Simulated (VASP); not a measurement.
Here is a VASP 6.6.1 calculation.

The input INCAR:

```
PREC     = Accurate       # precision mode
ENCUT    = 600            # plane-wave cutoff, eV
EDIFF    = 1E-6           # SCF threshold, eV
ISMEAR   = -1             # smearing method
SIGMA    = 0.05           # smearing width, eV
LREAL    = F              # projectors in reciprocal space
LASPH    = T              # aspherical terms in the spheres
NELM     = 60             # most SCF steps
ALGO     = Normal         # electronic algorithm
ISIF     = 3              # what is computed and relaxed
LWAVE    = F              # write WAVECAR
LCHARG   = F              # write CHGCAR
GGA      = PE             # functional
IBRION   = 2              # ionic algorithm
NSW      = 40             # ionic steps
EDIFFG   = -0.01          # ionic threshold
```

Contents of KPOINTS:

```
regular mesh
0
Gamma
  9 9 7
```

Contents of POSCAR:

```
TiO
1.0
    3.0093900000      0.0000000000      0.0000000000
    0.0000000000      3.0093900000      0.0000000000
    0.0000000000      0.0000000000      3.6804200000
Ti O
1 1
Direct
    0.0000000000      0.0000000000      0.0000000000
    0.0000000000      0.0000000000      0.5000000000
```

Potentials or basis: VASP PAW PBE potentials, release 64 (Ti_sv, O).

The run is started by

```sh
$ cat potpaw_PBE.64/Ti_sv/POTCAR potpaw_PBE.64/O/POTCAR > POTCAR
$ mpirun -np 1 vasp_std > vasp.out
```

Q: What does it give for the space group after relaxing (to 0.05 Å)?

A: P4/mmm (No. 123).

Q: What does it give for the band gap on the k mesh?

A: None (metal or under the smearing width).

Final structure:
```
Ti O
1.0
     3.00924    0.00000    0.00000
     0.00000    3.00924    0.00000
     0.00000    0.00000    3.68367
Ti O
1 1
Cartesian
  0.0000 0.0000 0.0000
  0.0000 0.0000 1.8418
```

Caveat: semilocal functionals often make such compounds metallic where correlation or magnetic order opens a gap, which also shifts bond lengths.

Run time: the PBE cell relaxation behind this (2 atoms in its input) took 18 s on one MPI rank of Intel Xeon 6975P-C (Granite Rapids). The host was shared with other jobs.
